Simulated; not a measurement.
# Is this ZnCdTe2 structure a true minimum?

The structure comes from a generated guess, relaxed at this level; another structure or a mixture of phases may lie lower.

The calculation used DFT PBE, scalar-relativistic, plane waves, PAW. Settings: cutoff 420 eV, Γ-centred mesh 6×6×4 on the computed 4-atom cell, Gaussian smearing of 0.02 eV; no spin polarisation.

The cell below (4 atoms, space group P-4m2 (No. 115)) is relaxed within its symmetry.

```yaml
crystal:
  lattice:
    - [4.51070, 0.00000, 0.00000]
    - [0.00000, 4.51070, 0.00000]
    - [0.00000, 0.00000, 6.43812]
  atoms:
    - { symbol: Zn, position: [0.50000, 0.50000, 0.50000] }
    - { symbol: Cd, position: [0.00000, 0.00000, 0.00000] }
    - { symbol: Te, position: [0.50000, 0.00000, 0.26972] }
    - { symbol: Te, position: [0.00000, 0.50000, 0.73028] }
```

For the test a repeat of it with 8 atoms (edges 4.51, 4.51, 12.88 Å) was strained at random (σ = 1.5 % a component), the atoms were moved at random (σ = 0.10 Å), and all was relaxed again on a coarse 4×4×1 mesh (in the run’s order of axes) with 0.10 eV smearing, with no symmetry imposed.

Spin–orbit coupling, which can matter for Te, is left out.

Q: Does it come back?

A: It returns, within 1 meV/atom of the unmoved cell on that mesh and with the same symmetry when read at 0.1 Å (P1 at 0.01 Å, so small strains and shifts remain). No instability shows in this cell; modes of other wave vectors, which need another repeat, aren't tested.

Wall times, where recorded: PBE single point (8 atoms), 8 s; PBE cell relaxation (2 runs, 4 to 8 atoms), 74 s to 1.8 min each. They ran on one thread of Intel Xeon at 2.7 GHz. Launch command: `dft run input.yaml --threads 1 --pin off --max-ram 2560MiB --backend cpu --events-out ev --progress --plain --runs-dir out`. The times give a sense of scale, and aren't a controlled comparison. The hosts were shared with other jobs. The program was a development build.
